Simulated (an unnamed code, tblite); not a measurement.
## A script for BeI$_{2}$ (GFN1-xTB)

These are simulated results from tblite 0.8.0, not measurements. The cell was built from a prototype and was relaxed with r2SCAN+rVV10 in plane waves (unnamed code). Not every such cell is a known phase. All runs are without spin polarisation.

Space group P-3m1 (No. 164), trigonal; a = 3.833 Å, c = 6.658 Å in the conventional setting, 28.24 Å³ an atom. Be is surrounded by 6 I at 2.68 Å; I is surrounded by 3 Be at 2.68 Å.

tblite solves periodic systems at the zone centre alone, so the script builds a cluster of 3×3×2 conventional cells (54 atoms), which folds in a coarse mesh of k points.

run.py reads:

```python
import json
from ase import Atoms
from ase.build import make_supercell
from ase.units import Bohr, GPa, Hartree
from tblite.interface import Calculator

atoms = Atoms(['Be', 'I', 'I'],
              cell=[[3.833071, 0.0, 0.0], [-1.916535, 3.319537, -0.0], [0.0, 0.0, 6.657612]],
              scaled_positions=[[0.0, -0.0, 0.0], [0.333333, 0.666667, 0.227582], [0.666667, 0.333333, 0.772418]],
              pbc=True)
cluster = make_supercell(atoms, [[3, 0, 0], [0, 3, 0], [0, 0, 2]])
calc = Calculator('GFN1-xTB', cluster.numbers, cluster.positions / Bohr, lattice=cluster.cell[:] / Bohr, periodic=cluster.pbc)
calc.set('temperature', 0.02 / Hartree)
calc.set('max-iter', 150)
res = calc.singlepoint()
levels = res.get('orbital-energies') * Hartree
nv = round(res.get('orbital-occupations').sum() / 2)
cells = len(cluster) // len(atoms)
out = {'energy_per_cell': res.get('energy') * Hartree / cells, 'homo': levels[nv - 1], 'lumo': levels[nv],
       'stress': (-res.get('virial') * Hartree / cluster.get_volume() / GPa).tolist(), 'charges': res.get('charges')[:len(atoms)].tolist(), 'electrons': 2 * nv / cells}
json.dump(out, open('results.json', 'w'))
for key, value in out.items():
    print(key, value)
```

Command: `python run.py`.

The log:

```
------------------------------------------------------------
  cycle        total energy    energy error   density error
------------------------------------------------------------
      1     -157.5188039720  -1.5727071E+02   6.6670980E-01
      2     -158.2233565219  -7.0455255E-01   4.2839756E-01
      3     -158.2010385577   2.2317964E-02   1.5873522E-01
      4     -158.2862830918  -8.5244534E-02   9.7113506E-03
      5     -158.2875346866  -1.2515948E-03   7.9644981E-04
      6     -158.2875380866  -3.3999945E-06   7.3247868E-04
      7     -158.2875449103  -6.8237656E-06   4.5704708E-05
      8     -158.2875450143  -1.0391662E-07   1.6897058E-05
------------------------------------------------------------

energy_per_cell -239.29019390180292
homo -10.224182162138968
lumo -6.052321592746802
stress [[5.02452307982419, -8.034774516179716e-05, 3.9618606564620626e-05], [-8.03477451620669e-05, 5.024434788785527, -2.4060242953784895e-05], [3.96186065643424e-05, -2.4060242954356462e-05, 0.201390375702129]]
charges [0.24791361384180366, -0.12396017544052673, -0.12396075398762026]
electrons 16.0
```

The cycle table is in hartree for the whole cluster, and the lines after it are in eV (the energy for one cell). The printed stress is in GPa and positive in compression, and the pressure is its mean diagonal.

GFN1-xTB gives a gap of 4.17 eV. On the same cell, plane-wave PBE (unnamed code, 12×12×4 k points and the special points) gives a gap of 2.41 eV and r2SCAN a gap of 2.81 eV; on shared hosts these took about 6.3 and 17 core-seconds on the 3-atom cell. Spin-orbit coupling, left out in all these runs, can cut or reorder the gap by tenths of an eV, up to about 1 eV with Pb or Bi. xTB was fitted to molecules, so gaps, charges and pressures of solids can be far off, and the gap also depends on the size of the cluster.

The same script was run on cells scaled at fixed shape and fractional coordinates:

| volume (Å³/atom) | energy (meV/atom) | pressure (GPa, positive in compression) | gap (eV) |
| --- | --- | --- | --- |
| 24.85 | 178.4 | 14.72 | 4.44 |
| 26.54 | 59.6 | 8.13 | 4.35 |
| 28.24 | 0.0 | 3.42 | 4.17 |
| 29.93 | -17.1 | -0.01 | 4.01 |
| 31.63 | -3.0 | -2.52 | 3.85 |

A Birch-Murnaghan fit puts the minimum at 29.92 Å³/atom, 6.0 % above the given cell, with a bulk modulus of 51.4 GPa at fixed shape.

xTB was fitted mostly to molecules, and a small cluster samples few k points, so gaps, pressures and kinks along a curve can be far from a solid's.

No spin-orbit coupling is included; it can move band edges with weight on the heavy atoms by tenths of an eV.
